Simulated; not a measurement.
Trial structure of BiW, not yet relaxed:

```cif
data_structure
_symmetry_space_group_name_H-M 'Pm-3m'
_symmetry_Int_Tables_number 221
_cell_length_a 3.3960
_cell_length_b 3.3960
_cell_length_c 3.3960
_cell_angle_alpha 90.000
_cell_angle_beta 90.000
_cell_angle_gamma 90.000
_cell_volume 39.17
loop_
_atom_site_label
_atom_site_type_symbol
_atom_site_symmetry_multiplicity
_atom_site_Wyckoff_symbol
_atom_site_fract_x
_atom_site_fract_y
_atom_site_fract_z
_atom_site_occupancy
Bi1 Bi 1 a 0.00000 0.00000 0.00000 1
W1 W 1 b 0.50000 0.50000 0.50000 1
```

Computed with DFT PBE, scalar-relativistic, plane waves, PAW. Plane waves to 420 eV, a k mesh through Γ of 6×6×6 on the computed 2-atom cell and Gaussian smearing (0.10 eV); no spin polarisation.

Formation energies are uncorrected and refer to the elements' standard structures at the same level.

Problem. What does a single point on this coarse mesh give?

Solution. The pressure is 6.7 GPa (it wants to expand), the largest force is 0.00 eV/Å (symmetry fixes the atoms), and the energy is +1.24 eV/atom against the elements. The shortest distance is 2.94 Å.

Problem. Is it a good guess?

Solution. A good one: relaxing gains under 0.1 eV/atom (the start's value is from the coarse mesh, so the gain is rough) in 9 ionic steps and ends at +1.22 eV/atom on the finer mesh. The symmetry stays Pm-3m (No. 221). The end has the caesium chloride type. The volume per atom grows by 3.9 %, from 19.6 to 20.3 Å³. The shortest distance goes from 2.94 Å (Bi–W) to 2.98 Å (Bi–W). Conventional cell: a = 3.440 Å. Bi is surrounded by 8 W at 2.98 Å and 6 Bi at 3.44 Å; W is surrounded by 8 Bi at 2.98 Å and 6 W at 3.44 Å.

The last run used a 16×16×16 mesh for its 2-atom cell and Gaussian smearing of 0.10 eV. Spin–orbit coupling, which can matter for Bi and W, is left out. The relaxation can't lower the symmetry of the start, and the grade says only how near the guess is to its own end. A structure relaxed within its symmetry needn't be a true minimum. Another cell of BiW relaxed alike, in P6_3/mmc, lies 232 meV/atom lower, so this cell isn't the stable form at this level.

Wall-clock times, where recorded: PBE single point (2 atoms), 1.1 s; PBE cell relaxation (3 runs, 2 to 4 atoms), 5.6 s to 2.3 min each. They ran on one thread of Arm Neoverse V1. Launch command: `dft run input.yaml --threads 1 --pin off --max-ram 2560MiB --backend cpu --events-out ev --progress --plain --runs-dir out`. Each time covers all that its run computed. The hosts were shared with other jobs. The program was a development build.
